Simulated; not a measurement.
## SnO2 under pressure: a rough estimate

The calculation used an electronic-structure code, DFT PBE, scalar-relativistic, plane waves, PAW. The screen uses 420 eV, coarse Γ-centred meshes (up to 0.6 Å⁻¹ on the start cell), Gaussian smearing of 0.15 eV, tolerances of 0.08 eV/Å and 0.8 GPa and 16 steps at most, with the symmetry of each start kept. No spin polarisation. Energies are free energies per atom, good to about 0.1 eV/atom between metallic cells, end volumes are rough, and groups of ends are read at 0.1 Å.

Two ends of a structure screen for SnO2. The first is the lowest, with the structure into which a measured cell (COD) relaxes. Coordination counts O atoms around Sn (those within 1.25 times the shortest such distance or 1.15 times the sum of covalent radii).

| structure | space group | conventional cell | coordination | V (Å³/atom) | ΔE (eV/atom) |
| --- | --- | --- | --- | --- | --- |
| rutile type | P4_2/mnm (No. 136) | a = 4.825 Å, c = 3.238 Å | Sn 6 | 12.6 | 0.00 |
| fluorite type | Fm-3m (No. 225) | a = 5.157 Å | Sn 8 | 11.4 | 0.25 |

Task: At roughly what pressure does the fluorite type overtake the rutile type in enthalpy, if compression is neglected?

Result: With H = E + PV and fixed volumes, the enthalpies cross at P = ΔE/ΔV = 0.25 eV / (12.6 − 11.4) Å³ = 0.2083 eV/Å³, and with 1 eV/Å³ = 160.2 GPa that is about 33 GPa. An error of 0.10 eV/atom in ΔE would move it by 13 GPa. Both forms shrink under load, the more open one usually more, so the true crossing tends to lie higher. Dense phases that the screen didn't hold may step in before it.

The dense cell is held by its symmetry and can be a saddle point at zero pressure. Some candidate types were left out of the draw beforehand, so a known form may be missing.

Timing: of two of the runs behind this (PBE cell relaxation; inputs of 3 to 6 atoms), the shorter took 18 s of wall time and the longer 19 s, on one thread of Arm Neoverse V1. Launch command: `dft run input.yaml --threads 1 --pin off --max-ram 2560MiB --backend cpu --events-out ev --progress --plain --runs-dir out`. The hosts were shared, so the times are rough. The program was a development build.
